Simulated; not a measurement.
Computed with DFT PBE, scalar-relativistic, plane waves, PAW. Settings: cutoff 420 eV, Γ-centred meshes spaced at most about 0.3 Å⁻¹, and about 0.25 Å⁻¹ or finer for metals (2π included), Gaussian smearing. No spin polarisation.

Each guess is relaxed in cell and atoms at zero pressure, on a coarse mesh first where it starts far from rest and then on a converged one. The steps can't lower the symmetry of the start, but it can rise. Energies are static (0 K, no zero-point motion).

Two unrelaxed guesses for SbS3:

A.

Space group Fm-3m (No. 225). a = 8.134 Å, b = 8.134 Å, c = 8.134 Å, α = 90.00°, β = 90.00°, γ = 90.00°
```
atom  site  symmetry       x       y       z
  Sb    4a      m-3m  0.0000  0.0000  0.0000
   S    8c      -43m  0.2500  0.7500  0.7500
   S    4b      m-3m  0.5000  0.0000  0.0000
```

B.

Space group P4/mmm (No. 123). a = 4.349 Å, b = 4.349 Å, c = 6.343 Å, α = 90.00°, β = 90.00°, γ = 90.00°
```json
{"atom": "Sb", "site": "1d", "symmetry": "4/mmm", "x": "0.5000", "y": "0.5000", "z": "0.5000"}
{"atom": "S", "site": "2g", "symmetry": "4mm", "x": "0.0000", "y": "0.0000", "z": "0.7921"}
{"atom": "S", "site": "1b", "symmetry": "4/mmm", "x": "0.0000", "y": "0.0000", "z": "0.5000"}
```

**Question.** Where do they end, and which end is lower?

**Answer.** B ends lower, by 241 meV/atom. A: Fm-3m at 33.6 Å³/atom → Fm-3m (BiF3 (D0_3) type) at 18.7 Å³/atom; B: P4/mmm at 30.0 Å³/atom → P4/mmm at 30.1 Å³/atom. Counting S atoms around Sb (those within 1.25 times the shortest such distance or 1.15 times the sum of covalent radii, 1.27 where that leaves under three; a plus sign parts nearer from farther groups; the shortest distance is added where it exceeds 1.18 times the sum of covalent radii), the end of A has Sb 8+6 from 2.9 Å and the end of B has Sb 4. The end of B holds S–S pairs (shortest 1.91 Å); in the end of A the shortest S–S distance is 2.89 Å. End of A. Conventional cell: a = 6.684 Å. Sb has 8 S at 2.89 Å and 6 S at 3.34 Å; around S on a site of symmetry -43m lie 4 S at 2.89 Å, 4 Sb at 2.89 Å and 6 S at 3.34 Å; S on a site of symmetry m-3m has 8 S at 2.89 Å and 6 Sb at 3.34 Å. End of B. Conventional cell: a = 3.760 Å, c = 8.503 Å. Sb has 4 S at 2.66 Å; around S on a site of symmetry 4mm lies 1 S at 1.91 Å; S on a site of symmetry 4/mmm has 4 Sb at 2.66 Å.

Ends held by symmetry can be saddle points. Neither end is the lowest form computed: that has space group Im-3m (No. 229) and lies 58 meV/atom below the better end. Even the lowest of the cells shown lies +0.33 eV/atom against the elements. No dispersion correction is applied, so the spacing and binding between layers, chains or molecules are poorly described (P4/mmm), and this can change margins and order among such cells. Spin–orbit coupling, which can matter for Sb, is left out. In P4/mmm, Fm-3m an odd number of electrons in the primitive cell allows no gap without spin; a larger cell or a magnetic state could open one. Some candidate types were left out of the draw beforehand, so a known form may be missing.
